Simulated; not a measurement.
TlBr in the rocksalt structure, relaxed with r2SCAN. It is cubic, Fm-3m (No. 225); a = 6.681 Å in the conventional setting, 37.28 Å³ an atom. Around Tl lie 6 Br at 3.34 Å; around Br lie 6 Tl at 3.34 Å.

```
Tl Br
1.0
     0.00000    3.34072    3.34072
     3.34072    0.00000    3.34072
     3.34072    3.34072    0.00000
Tl Br
1 1
Direct
  0.00000 0.00000 0.00000
  0.50000 0.50000 0.50000
```

The questions ask for values computed with a PAW code on this geometry. The cell comes from a prototype generator: it can be a known phase or a hypothetical one. No magnetic order is allowed.

Q: Is there a gap with r2SCAN, and of what kind?

A: The r2SCAN gap is direct at L: 2.50 eV.

Q: What does PBE give for the gap (6×6×6 mesh)?

A: The PBE gap is direct at L: 2.17 eV. The gap differs by -0.33 eV from r2SCAN's.

Q: Estimate the gap with HSE06+SOC on 4×4×4.

A: The HSE06+SOC gap is direct at L: 2.62 eV. Spin-orbit coupling itself accounts for -0.25 eV. The gap differs by +0.12 eV from r2SCAN's.

Q: Estimate the gap with Hartree-Fock on 4×4×4.

A: Hartree-Fock gives a direct gap of 7.81 eV at L. The gap differs by +5.31 eV from r2SCAN's.

Q: Order these levels by the gap that they give, smallest first.
A. r2SCANh
B. PBE
C. HSE06
D. DDH-PBE0
E. r2SCAN
F. PBE0
G. Hartree-Fock
H. LDA

A: H (1.95 eV), B (2.17 eV), E (2.50 eV), C (2.86 eV), A (2.99 eV), D (3.28 eV), F (3.52 eV), G (7.81 eV).

Q: What does G0W0@PBE with 552 empty bands, a screening cutoff of 220 eV and a 4×4×4 mesh give?

A: 3.49 eV (the shift on the mesh added to PBE's least gap). Over the mesh points the PBE gap of 2.17 eV becomes a quasiparticle gap of 3.49 eV (direct at L), a change of +1.32 eV. Renormalisation factors Z lie between 0.72 and 0.81. G0W0 values are finite-basis, finite-mesh values.

Q: What are ε∞ and the Born charges with r2SCAN?

A: The clamped-ion dielectric constant comes out as 4.52 in all directions. Born charges, averaged over directions: Tl +1.88, Br -1.88 e.

Q: Relaxed again with PBEsol, is the cell stable at the zone centre, and where do its optical modes lie?

A: The optical mode at Γ lies at 58 cm⁻¹ without the longitudinal term. With the long-range field the highest mode reaches 109 cm⁻¹. By the program's warning the force constants, and with them frequencies and ε⁰, aren't converged on this mesh.

Only the levels marked +SOC include spin-orbit coupling.

The meshes of the hybrids are coarse, so their gaps aren't converged to the digits shown.

With a shallow d shell on the cation, G0W0 converges slowly in bands and cutoff, so these values are in doubt.

Time and hardware: 16 timed runs behind this needed 0.97 s to 3.8 min of wall time each (median 23 s), on 2 threads of Arm Neoverse V1. Among them: LDA single point, 0.97 s; r2SCAN single point, 2.3 s; r2SCAN relaxation, 6.9 s; PBE relaxation, 7.7 s; PBE0 single point, 24 s; r2SCANh single point, 33 s. Launch command: `dft run input.yaml --threads 2 --pin off --max-ram 2211MiB --backend cpu --events-out ev --progress --plain --runs-dir out`. This isn't a like-for-like benchmark. The hosts were shared with other jobs. The program was a development build.
